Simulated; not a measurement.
# What DFT gives for LuBi2ClO4

```
Lu Bi O Cl
1.0
     3.85698    0.00000    0.00000
     0.00000    3.85698    0.00000
     0.00000    0.00000    9.15842
Lu Bi O Cl
1 2 4 1
Direct
  0.00000 0.00000 0.00000
  0.50000 0.50000 0.72930
  0.50000 0.50000 0.27070
  0.50000 0.00000 0.85400
  0.00000 0.50000 0.85400
  0.50000 0.00000 0.14600
  0.00000 0.50000 0.14600
  0.00000 0.00000 0.50000
```

The numbers come from plane-wave PAW DFT: PBE, no spin polarisation, 420 eV, 7×7×3 Γ-centred k points, fermi-dirac occupations (width 0.1 eV). Nothing was relaxed.

- Charges: Bader charges in e: Lu +2.21, Bi +1.80, Cl -0.76, O -1.26. In the mean Lu gives up most and O takes most.
- Forces: The largest is on O5 (and as large on other atoms): 0.18 eV/Å, components (0.00, 0.00, -0.18). It makes 59° with the line to a nearest neighbour, Bi2 at 2.24 Å.
- Electronic structure: The gap is 1.38 eV, indirect (the least direct gap found is 1.69 eV).
- Contacts: Bi–O at 2.24 Å: least valence density 0.54 e/Å³ and ELF 0.25 there. Lu–O at 2.35 Å: least valence density 0.36 e/Å³ and ELF 0.14 there. Cl–Bi at 3.44 Å: least valence density 0.09 e/Å³ and ELF 0.08 there, a closed-shell (ionic or weak) contact. These are pseudo-fields; inside the PAW spheres they differ from the all-electron ones.
- Formation energy: -1.99 eV an atom against the elements' usual phases (free molecules for gases, crystals otherwise, with no correction for O₂ or N₂), so it is bound against them; other compounds may still compete. Relaxing would lower it.

Origin: a known structure type with other elements, at an estimated volume, so it need not be a known compound. Caveats: no spin-orbit coupling, which can shift this gap by tenths of an eV.

Cost: the run behind this (8 atoms in its input) took 72 s of wall time on one thread (processor not recorded). The program was a development build.
